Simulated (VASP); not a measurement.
# SrO: gap renormalisation by electron-phonon coupling

SrO, Fm-3m (no. 225), 2 atoms in the cell. PBEsol, electron-phonon self-energy by perturbation theory (Fan-Migdal and Debye-Waller); PAW potentials Sr_sv, O (PBE set).

Dense mesh (KPOINTS_ELPH): 13 × 13 × 13; Supercell: 2 × 2 × 2.

## Input

INCAR.step1:
```
SYSTEM = SrO
ALGO     = Normal         ! electronic algorithm
EDIFF    = 1E-8           ! SCF threshold, eV
EDIFFG   = -0.001         ! ionic threshold
EFERMI   = MIDGAP       
ENCUT    = 520            ! plane-wave cutoff, eV
GGA      = PS             ! functional
IBRION   = 2              ! ionic algorithm
ISIF     = 3              ! what is computed and relaxed
ISMEAR   = 0              ! smearing method
LASPH    = .TRUE.         ! aspherical terms in the spheres
LCHARG   = .FALSE.        ! write CHGCAR
LREAL    = .FALSE.        ! projectors in reciprocal space
LWAVE    = .FALSE.        ! write WAVECAR
NELM     = 100            ! most SCF steps
NSW      = 60             ! ionic steps
PREC     = Accurate       ! precision mode
SIGMA    = 0.01           ! smearing width, eV
```

INCAR.step2, as INCAR.step1 but for:
```
- EDIFFG = -0.001
- IBRION = 2
- ISIF = 3
- NSW = 60
+ LEPSILON = .TRUE.
```

INCAR.step3:
```
SYSTEM = SrO
ALGO     = Normal         ! electronic algorithm
EDIFF    = 1E-6           ! SCF threshold, eV
EFERMI   = MIDGAP       
ELPH_POT_GENERATE= .TRUE.       
ELPH_POT_LATTICE= 0.0000000000 2.5669320786 2.5669320786 2.5669320786 0.0000000000 2.5669320786 2.5669320786 2.5669320786 0.0000000000
ENCUT    = 520            ! plane-wave cutoff, eV
GGA      = PS             ! functional
IBRION   = 6              ! ionic algorithm
ISMEAR   = 0              ! smearing method
KPAR     = 2            
LASPH    = .TRUE.         ! aspherical terms in the spheres
LCHARG   = .FALSE.        ! write CHGCAR
LREAL    = .FALSE.        ! projectors in reciprocal space
LWAVE    = .FALSE.        ! write WAVECAR
NELM     = 100            ! most SCF steps
NFREE    = 2            
NSW      = 1              ! ionic steps
PHON_BORN_CHARGES= 2.45897 0.00000 0.00000 0.00000 2.45897 0.00000 0.00000 0.00000 2.45897 -2.45897 0.00000 0.00000 0.00000 -2.45897 0.00000 0.00000 0.00000 -2.45897
PHON_DIELECTRIC= 3.88589 0.00000 0.00000 0.00000 3.88589 0.00000 0.00000 0.00000 3.88589
POTIM    = 0.015          ! step
PREC     = Accurate       ! precision mode
SIGMA    = 0.01           ! smearing width, eV
```

INCAR.step4:
```
SYSTEM = SrO
ALGO     = Normal         ! electronic algorithm
EDIFF    = 1E-8           ! SCF threshold, eV
EFERMI   = MIDGAP       
ELPH_IGNORE_IMAG_PHONONS= .TRUE.       
ELPH_MODE= RENORM       
ELPH_NBANDS= -2           
ELPH_SELFEN_DELTA= 0.01         
ELPH_SELFEN_TEMPS= 0 100 200 300 400 500 600
ENCUT    = 520            ! plane-wave cutoff, eV
ENCUTLR  = 80           
GGA      = PS             ! functional
ISMEAR   = 0              ! smearing method
KPAR     = 8            
KPOINTS_OPT_MODE= 2            
LASPH    = .TRUE.         ! aspherical terms in the spheres
LCHARG   = .FALSE.        ! write CHGCAR
LREAL    = .FALSE.        ! projectors in reciprocal space
LWAVE    = .FALSE.        ! write WAVECAR
NELM     = 100            ! most SCF steps
PREC     = Accurate       ! precision mode
SIGMA    = 0.01           ! smearing width, eV
```

KPOINTS.step1:
```
k-points
0
Gamma
  10 10 10
```

KPOINTS.step2:
```
k-points
0
Gamma
  11 11 11
```

KPOINTS.step3:
```
Automatic mesh
0
Gamma
  2 2 2
  0 0 0
```

KPOINTS.step4:
```
Automatic mesh
0
Gamma
  9 9 9
  0 0 0
```

KPOINTS_ELPH:
```
Automatic mesh
0
Gamma
  13 13 13
  0 0 0
```

POSCAR.step1:
```
SrO
1.0
    0.0000000000      2.5663000000      2.5663000000
    2.5663000000      0.0000000000      2.5663000000
    2.5663000000      2.5663000000      0.0000000000
Sr O
1 1
Direct
    0.5000000000      0.5000000000      0.5000000000
    0.0000000000      0.0000000000      0.0000000000
```

POSCAR.step2:
```
Sr O
 1.0000000000000000
     0.0000000000000000    2.5669320785761580    2.5669320785761580
     2.5669320785761580   -0.0000000000000000    2.5669320785761580
     2.5669320785761580    2.5669320785761580   -0.0000000000000000
 Sr  O
   1   1
Direct
  0.5000000000000000  0.5000000000000000  0.5000000000000000
  0.0000000000000000  0.0000000000000000 -0.0000000000000000
```

POSCAR.step3:
```
Sr O
 1.0000000000000000
     0.0000000000000000    5.1338641571523160    5.1338641571523160
     5.1338641571523160    0.0000000000000000    5.1338641571523160
     5.1338641571523160    5.1338641571523160    0.0000000000000000
 Sr  O
   8   8
Direct
  0.2500000000000000  0.2500000000000000  0.2500000000000000
  0.2500000000000001  0.2500000000000001  0.7500000000000000
  0.2500000000000001  0.7499999999999999  0.2499999999999999
  0.2500000000000002  0.7500000000000001  0.7499999999999998
  0.7499999999999999  0.2500000000000001  0.2499999999999999
  0.7500000000000000  0.2500000000000001  0.7499999999999999
  0.7500000000000000  0.7500000000000000  0.2500000000000001
  0.7500000000000000  0.7500000000000000  0.7500000000000000
  0.0000000000000000  0.0000000000000000 -0.0000000000000000
  0.0000000000000000  0.0000000000000000  0.4999999999999999
  0.0000000000000000  0.4999999999999999 -0.0000000000000000
  0.0000000000000000  0.5000000000000001  0.4999999999999999
  0.4999999999999999  0.0000000000000000 -0.0000000000000000
  0.5000000000000001  0.0000000000000000  0.4999999999999999
  0.4999999999999999  0.4999999999999999 -0.0000000000000000
  0.4999999999999999  0.4999999999999999  0.4999999999999999
```

Commands (each step's output is kept before the next begins):
```
cat potpaw_PBE.64/Sr_sv/POTCAR potpaw_PBE.64/O/POTCAR > POTCAR
cp INCAR.step1 INCAR
cp KPOINTS.step1 KPOINTS
cp POSCAR.step1 POSCAR
mpirun -np 8 vasp_std > vasp.out
cp CONTCAR POSCAR
cp INCAR.step2 INCAR
cp KPOINTS.step2 KPOINTS
cp POSCAR.step2 POSCAR
mpirun -np 8 vasp_std > vasp.out
cp INCAR.step3 INCAR
cp KPOINTS.step3 KPOINTS
cp POSCAR.step3 POSCAR
mpirun -np 8 vasp_std > vasp.out
cp CONTCAR_ELPH POSCAR
cp INCAR.step4 INCAR
cp KPOINTS.step4 KPOINTS
mpirun -np 8 vasp_std > vasp.out
```

## Result

- Zero-point change of the fundamental gap (meV): -156.1
- Change of the fundamental gap at 300 K (meV): -201.9
- Gap without the coupling (eV): 3.180

Change of the gap by electron-phonon coupling:

| T (K) | fundamental (meV) |
|---|---|
| 0 | -156.1 |
| 100 | -155.6 |
| 200 | -168.6 |
| 300 | -201.9 |
| 400 | -246.1 |
| 500 | -295.7 |
| 600 | -348.5 |

Limits: In a polar crystal the result changes slowly with the q mesh; points of the mesh where the interpolated phonons come out imaginary (near Gamma, with a small supercell) are skipped; the supercell of the potential isn't shown to be converged; the gap is that between points of the mesh, which can miss the true band edges; the force constants come from a small supercell.

VASP 6.6.1 took 626 s on 8 cores (Intel Xeon 6975P-C (Granite Rapids)), a shared host.
